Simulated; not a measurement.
BaF2 in the fluorite structure, relaxed with r2SCAN in a PAW code. The symmetry is Fm-3m (No. 225, cubic); conventional cell a = 6.194 Å, 19.81 Å³ an atom. Around Ba lie 8 F at 2.68 Å; around F lie 4 Ba at 2.68 Å.

The axes x, y and z are those of this cell:
```
Ba F
1.0
     0.00000    3.09716    3.09716
     3.09716    0.00000    3.09716
     3.09716    3.09716    0.00000
Ba F
1 2
Direct
  0.00000 0.00000 0.00000
  0.25000 0.25000 0.25000
  0.75000 0.75000 0.75000
```

Unstrained: The PBE gap is indirect, 6.840 eV (Γ–K (0.61 of the way from Γ) to Γ), below the direct gap of 6.940 eV at Γ. The r2SCAN gap is indirect, 7.412 eV (Γ–K (0.61 of the way from Γ) to Γ), below the direct gap of 7.516 eV at Γ. HSE06 gives an indirect gap of 8.765 eV, from Γ–K (0.61 of the way from Γ) to Γ; the least direct gap is 8.876 eV at Γ. Meshes: PBE 8×8×8, r2SCAN 8×8×8, HSE06 6×6×6. Strains are changes of length per length. After each strain the atoms were relaxed again with r2SCAN within the symmetry that the strain leaves, so tilts or polar shifts that break it weren't tested; points keep the names that they have in the unstrained zone. Spin-unpolarised throughout; all numbers are computed.

(1) Apply epitaxial +0.5 % in the xy plane, free normal strain -0.46 %. How far does the gap move, against the unstrained cell?

(2) Estimate what isotropic +3.0 % on every length does to the gap.

(3) One strain changed the r2SCAN stress by xx +3.49, yy +3.49, zz +3.49, xy +0.87, xz +0.87, yz +0.87 GPa (compression positive) and the gap by +0.206 eV (PBE), +0.197 eV (r2SCAN), +0.207 eV (HSE06). Which kind of strain was it, and roughly how large?

(4) One strain changed the r2SCAN stress by xx -2.78, yy -2.78, zz -2.78, xy +1.40, xz +1.40, yz +1.40 GPa (compression positive) and the gap by -0.263 eV (PBE), -0.248 eV (r2SCAN), -0.274 eV (HSE06). Which kind of strain was it, and roughly how large?

(5) One strain changed the r2SCAN stress by xx +2.95, yy +1.49, zz +1.49 GPa (compression positive) and the gap by +0.093 eV (PBE), +0.088 eV (r2SCAN), +0.102 eV (HSE06). Which kind of strain was it, and roughly how large?

## Answers

(1) PBE: the gap goes from 6.840 to 6.806 eV (-0.034 eV). r2SCAN: the gap goes from 7.412 to 7.379 eV (-0.033 eV). HSE06: the gap goes from 8.765 to 8.732 eV (-0.033 eV). The r2SCAN energy rises by 0.3 meV an atom.

(2) PBE: the gap goes from 6.840 to 6.444 eV (-0.396 eV); the edges go from Γ–K (0.61) → Γ to Γ–K (0.58) → Γ. r2SCAN: the gap goes from 7.412 to 7.034 eV (-0.378 eV); the edges go from Γ–K (0.61) → Γ to Γ–K (0.58) → Γ. HSE06: the gap goes from 8.765 to 8.356 eV (-0.409 eV); the edges go from Γ–K (0.61) → Γ to Γ–K (0.58) → Γ. The r2SCAN energy rises by 27.3 meV an atom.

(3) Uniaxial -5.0 % along [111], other directions held. The pattern of the stress gives the kind; the size needs the stiffness, so it is an estimate.

(4) Epitaxial +5.0 % in the plane normal to [111], free normal strain -4.31 %. The pattern of the stress gives the kind; the size needs the stiffness, so it is an estimate.

(5) Uniaxial -3.0 % along x, other directions held. The pattern of the stress gives the kind; the size needs the stiffness, so it is an estimate.

The runs are scalar-relativistic, without spin-orbit coupling.

Where an edge lies off the special points, it is a point of the mesh or the k point where a search put PBE's edge or least direct gap, reused for the other functionals, whose own edges may lie a little apart.

The meshes of the hybrids are coarse, so their gaps aren't converged to the digits shown.

Wall-clock times with 3 atoms in the input: PBE single point (6 runs), 1.5 to 2.6 s each; r2SCAN single point (6 runs), 2.9 to 5.9 s each; HSE06 single point (6 runs), 88 s to 2.1 min each. They ran on 4 threads of AMD EPYC (Zen 3). Launch command: `dft run input.yaml --threads 4 --pin off --max-ram 4608MiB --backend cpu --events-out ev --progress --plain --runs-dir out`. Each time covers all that its run computed. The hosts were shared with other jobs. The program was a development build.
